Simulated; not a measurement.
Method: DFT PBE, scalar-relativistic, plane waves, PAW. All cells share a 420 eV cutoff and Γ-centred k meshes spaced at most about 0.3 Å⁻¹ (about 0.25 or finer for metals, 2π included). No spin polarisation.

These are static total energies at zero pressure.

Compare these two cells of Si3P2, each relaxed at this level.

A.

```
CELL_PARAMETERS angstrom
3.45577 0.00000 0.00000
0.00000 3.45577 0.00000
0.00000 0.00000 6.66507
ATOMIC_POSITIONS crystal
Si 0.00000 0.00000 0.00000
Si 0.50000 0.00000 0.70553
Si 0.00000 0.50000 0.29447
P 0.50000 0.00000 0.32829
P 0.00000 0.50000 0.67171
```

B.

```
CELL_PARAMETERS angstrom
4.31917 0.00000 0.00000
-2.15959 3.74051 0.00000
0.00000 0.00000 4.95279
ATOMIC_POSITIONS crystal
Si 0.66667 0.33333 0.24932
Si 0.33333 0.66667 0.75068
Si 0.00000 0.00000 0.00000
P 0.66667 0.33333 0.75353
P 0.33333 0.66667 0.24647
```

Question: Which would you expect to be lower, and how large is the difference?

Answer: A is lower, by 54 meV/atom. A has space group P-4m2 (No. 115), 15.9 Å³/atom and no gap on its mesh; B has space group P-3m1 (No. 164), 16.0 Å³/atom and no gap. Counting P atoms around Si (those within 1.25 times the shortest such distance or 1.15 times the sum of covalent radii; the shortest distance is added where it is long for a bond; a slash parts the counts of unlike sites), A has Si 4 from 2.8 Å/5 and B has Si 5/6 from 2.8 Å. Even the lower one lies +0.30 eV/atom against the reference forms of the elements (uncorrected), so neither is stable at this level. In A, Si on a site of symmetry -4m2 is surrounded by 4 Si at 2.61 Å and 4 P at 2.79 Å; Si on a site of symmetry 2mm has 5 P at 2.45–2.51 Å and 2 Si at 2.61 Å; P has 5 Si at 2.45–2.51 Å and 2 Si at 2.79 Å. In B, Si on a site of symmetry 3m is surrounded by 5 P at 2.46–2.50 Å and 3 Si at 2.78 Å; Si on a site of symmetry -3m is surrounded by 6 P at 2.78 Å and 6 Si at 2.78 Å; P is surrounded by 5 Si at 2.46–2.50 Å and 3 Si at 2.78 Å. Both come from invented guesses.

Cells relaxed within their symmetry can be saddle points.

A is favoured although the two cells have almost the same volume, so packing density hardly explains the ordering. The clearer difference lies around the Si that has no short Si–P contacts. In A it has four Si neighbours at 2.61 Å, whereas in B all its Si and P neighbours lie at 2.78 Å. Better Si–Si overlap therefore probably accounts for much of A's advantage, though the energies alone don't isolate this term.

Both structures are poor hosts for covalent Si–P bonding. Silicon usually forms four directed bonds and phosphorus three plus a lone pair; here even the shortest contacts are stretched beyond normal single bonds. Valence electrons are spread over many weak, multicentre interactions, which fits the missing gap and the energy above the elements. The metallic character thus probably reflects these geometries rather than the composition, since a network with ordinary Si–Si and Si–P bonds could satisfy both elements' valences. A's preference over B is no evidence that such a network would be less favourable.
